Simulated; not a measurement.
This ScAl₃N₄ structure is the end of a relaxation. The cell was found from a structure generator's guess, not taken from experiment.

Level of theory: DFT PBE, scalar-relativistic, plane waves, PAW. Cutoff 420 eV, Γ-centred mesh, Gaussian smearing, no spin polarisation.

```
Sc Al N
1.0
     3.21812    0.00000    0.00000
    -1.60906    2.78698    0.00000
     0.00000    0.00000   10.33231
Sc Al N
1 3 4
Direct
  0.66667 0.33333 0.24725
  0.66667 0.33333 0.75015
  0.33333 0.66667 0.51172
  0.33333 0.66667 0.98885
  0.66667 0.33333 0.45658
  0.66667 0.33333 0.93572
  0.33333 0.66667 0.17264
  0.33333 0.66667 0.69709
```

The zero of energy is the elements' standard structures at the same level (N₂ as a molecule); no fitted shifts are applied.

(1) Find its symmetry and describe it.

(2) What is its formation energy per atom?

(3) Is it a metal?

Answers

(1) P3m1 (No. 156), with Sc and Al ordered on wurtzite sites. Conventional cell: a = 3.218 Å, c = 10.332 Å. Sc has 3 N at 2.01 Å and 1 N at 2.16 Å; around Al on its first site lie 4 N at 1.92–1.94 Å; around Al on its second site lie 4 N at 1.92–1.94 Å; around N on its first site lie 3 Al at 1.94 Å and 1 Sc at 2.16 Å; 4 more sites not described.

(2) −1.367 eV/atom. It lies below the elements, which doesn't yet make it stable against other compounds or structures.

(3) No, the gap on the 12×12×4 mesh is 3.05 eV.

The last run used a 12×12×4 mesh (in the run's order of axes) for its 8-atom cell and Gaussian smearing of 0.02 eV. Kohn–Sham gaps at this level usually fall short of measured ones. A structure relaxed within its symmetry needn't be a true minimum.

Wall-clock times with 8 atoms in the input, where recorded: PBE single point, 4 s; PBE cell relaxation (2 runs), 26 to 68 s each. They ran on one thread of Arm Neoverse V1. Launch command: `dft run input.yaml --threads 1 --pin off --max-ram 2560MiB --backend cpu --events-out ev --progress --plain --runs-dir out`. The times give a sense of scale, and aren't a controlled comparison. The hosts were shared, so the times are rough. The program was a development build.
